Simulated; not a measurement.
The calculation used DFT PBE, scalar-relativistic, plane waves, PAW, and for the lanthanide a 4f-in-core norm-conserving potential. Settings: cutoff 690 eV, Γ-centred meshes spaced at most about 0.3 Å⁻¹, and about 0.25 Å⁻¹ or finer for metals (2π included), Gaussian smearing. No spin polarisation in the final relaxations.

All energies are static (0 K, no zero-point motion).

Two relaxed structures of TmI₂:

A.

```yaml
crystal:
  lattice:
    - [0.00000, 3.73638, 3.73638]
    - [3.73638, 0.00000, 3.73638]
    - [3.73638, 3.73638, 0.00000]
  atoms:
    - { symbol: Tm, position: [0.00000, 0.00000, 0.00000] }
    - { symbol: I, position: [0.25000, 0.25000, 0.25000] }
    - { symbol: I, position: [0.75000, 0.75000, 0.75000] }
```

B.

```yaml
crystal:
  lattice:
    - [5.41041, 0.00000, 0.00000]
    - [-2.70520, 4.68555, 0.00000]
    - [0.00000, 0.00000, 7.61076]
  atoms:
    - { symbol: Tm, position: [0.33333, 0.66667, 0.25000] }
    - { symbol: Tm, position: [0.66667, 0.33333, 0.75000] }
    - { symbol: I, position: [0.33333, 0.66667, 0.75000] }
    - { symbol: I, position: [0.66667, 0.33333, 0.25000] }
    - { symbol: I, position: [0.00000, 0.00000, 0.00000] }
    - { symbol: I, position: [0.00000, 0.00000, 0.50000] }
```

Question: Which is lower in energy, and by how much?

Answer: A is lower, by 266 meV/atom. A has the fluorite type, space group Fm-3m (No. 225), 34.8 Å³/atom and no gap on its mesh; B has space group P6_3/mmc (No. 194), 32.2 Å³/atom and no gap. Counting I atoms around Tm (those within 1.25 times the shortest such distance or 1.15 times the sum of covalent radii, 1.27 where that leaves under three; a plus sign parts nearer from farther groups), A has Tm 8 and B has Tm 3+8. The lower one is the more open, so pressure narrows the difference. Both come from invented guesses.

Spin–orbit coupling, which can matter for I, is left out. In Fm-3m an odd number of valence electrons (the lanthanide is held trivalent, its 4f shell in the core) allows no gap without spin; another valence of the lanthanide, a larger cell or a magnetic state could open one. A magnetic state wasn't ruled out in cells without spin, among them Fm-3m. Cells relaxed within their symmetry can be saddle points.

The lanthanide is trivalent by construction, without f bands, f moments or other valences.

Of two of the runs behind this (PBE cell relaxation; inputs of 3 to 6 atoms), the shorter needed 1.9 min of wall time and the longer 12 min, on one thread of Arm Neoverse N1. Launch command: `dft run input.yaml --threads 1 --pin off --max-ram 2560MiB --backend cpu --events-out ev --progress --plain --runs-dir out`. The hosts were shared, so the times are rough. The program was a development build.
